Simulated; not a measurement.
An input:

```yaml
crystal:
  lattice:
    - [0.0, 2.6704019157, 2.6704019157]
    - [2.6704019157, 0.0, 2.6704019157]
    - [2.6704019157, 2.6704019157, 0.0]
  atoms:
    - { symbol: P, position: [0.125, 0.125, 0.125] }
    - { symbol: P, position: [0.875, 0.875, 0.875] }
hamiltonian:
  xc: lda
  pseudopotentials:
    kind: paw
    paw:
      P: "pseudopotentials/P.paw"
basis:
  ecutwfc: 420
  fft_grid_basis: typed
kpoints:
  mp_grid: { grid: [17, 17, 17], shift: [0, 0, 0] }
magnetization:
  spin_polarized: false
scf:
  occupations: { method: fermi_dirac, width: 0.1 }
```

and its output:

```
Warning: the record states the generating functional pbe (its physics header spells it `PBE`), which answers neither for hamiltonian.xc's functional nor for the lda family's — results may be inconsistent (PPs are generated against a specific XC)
Engine: dft, x86_64-unknown-linux-gnu
Pseudopotentials: kind: paw
Pseudopotential: P, paw, valence charge 5, recommended cutoff 420 eV (normal) 
Functional definition: SPW92
  exchange = slater_x
  correlation = pw_c
Crystal: 2 atoms, lattice volume = 38.086 Å³
Basis set: ecut = 420 eV, 725 PW (Γ)
Bands: 9, of which v1, the nominal top of the filled ones, is band 5 counted from 1 (4 counted from 0)
Symmetry: 48 space group operations
Space group: Fd-3m (ITA 227), of the structure as read, at distance tolerance 3.4e-5 Å
k-points: 165 of 4913
Non-local potential: P, projectors of the file, l = 0: 2, l = 1: 2, l = 2: 2
PAW form: soft (Blöchl's): semilocal exchange-correlation on the pseudo side does not see the compensation charge
PAW frozen core: P, regenerated for the run's functional, and the local potential with it (the file was generated under x = pbe(κ = 0.804, μ = 0.2195149727645171), c = pbe(β = 0.06672455060314922))
PAW one-centre angular grid: P, 110 points (default); XC on 64 Gauss nodes
Initial density: superposition of atomic densities (neutral atoms: chi_scale 0, normalization atom), corrected by the library's trained network
Initial wavefunctions: pseudopotential atomic-orbital guess
Functional: x = slater, c = lda
SCF iter   1: F=—  HF=-1450.881239 eV  |F-HF|=—  |Δ(HF+E_count)|=         —  Δρ=5.52e-3  dr2=6.75e-3  ethr=1.77e-3  ⟨swp⟩=6.6  Hψ=12494  notcnv=0
SCF iter   2: F=—  HF=-1450.879568 eV  |F-HF|=—  |Δ(HF+E_count)|=   1.67e-3  Δρ=3.12e-3  dr2=2.30e-3  ethr=6.75e-5  ⟨swp⟩=2.0  Hψ=3329  notcnv=0
SCF iter   3: F=—  HF=-1450.878939 eV  |F-HF|=—  |Δ(HF+E_count)|=   6.30e-4  Δρ=1.90e-4  dr2=1.10e-5  ethr=2.30e-5  ⟨swp⟩=1.9  Hψ=2043  notcnv=0
SCF iter   4: F=—  HF=-1450.878938 eV  |F-HF|=—  |Δ(HF+E_count)|=   7.90e-7  Δρ=3.12e-5  dr2=2.63e-7  ethr=1.10e-7  ⟨swp⟩=2.5  Hψ=2541  notcnv=0
iter 5 did not close the SCF: its close was put off for the readings that it lacked (scf_convergence_deferred on its scf_iter line)
SCF iter   5: F=-1450.878938 eV  HF=-1450.878938 eV  |F-HF|=3.29e-9  |Δ(HF+E_count)|=   4.86e-8  Δρ=7.52e-6  dr2=6.42e-9  ethr=2.63e-9  ⟨swp⟩=2.8  Hψ=2559  notcnv=0
SCF iter   6: F=-1450.878938 eV  HF=-1450.878938 eV  |F-HF|=1.52e-11  |Δ(HF+E_count)|=   3.45e-9  Δρ=7.97e-7  dr2=9.98e-11  ethr=6.42e-11  ⟨swp⟩=1.0  Hψ=4532  notcnv=0
SCF 1 converged in 6 iterations: F = -1450.878938 eV  dr2 = 9.98e-11
SCF converged after 6 iterations
Free energy (F): -1450.878938 eV
Harris-Foulkes:  -1450.878938 eV  (|F-HF|=1.52e-11)
Internal energy: -1450.843463 eV  (E = F + TS)
E sigma→0 (E₀):  -1450.861200 eV
Entropy (-TS):   -0.035475 eV (-17.737 meV/atom)
Fermi energy:    7.661554 eV
--- Per-component energies (eV) ---
  E_band       = 7.506815
  E_kinetic    = 140.399468
  E_local      = -128.551755  (includes V_loc(G=0)·N_el)
  E_nonlocal   = 70.574662
  E_hartree    = 31.289494
  E_xc         = -121.702146
  E_vxc        = -120.938275  (∫ρ·V_xc dr)
  E_paw        = -1079.996570  (= ΣΔE_a)
  E_vpaw       = -16.556263  (= ΣTr[D̂ρ^β])
  E_aug_tail   = 0.000007  (compensation charges beyond the density's cutoff)
  E_ewald      = -363.091327
  E_core_change = 0.234703  (= ΣΔE_core)
  E_smearing   = -0.035475  (= −TS)
  E_closure    = 0.000000  (closes the sum)
  Σ components = -1450.878938   (vs F -1450.878938, Δ=0.00e0)
```

Launched by

```sh
dft run input.yaml --threads 2 --pin off --max-ram 5120MiB --backend cpu --events-out ev --progress --plain --runs-dir out
```

On 2 threads of Intel(R) Xeon(R) Platinum 8559C (Emerald Rapids) (shared host) this took about 0.95 s of wall time and 1.7 s of CPU time.
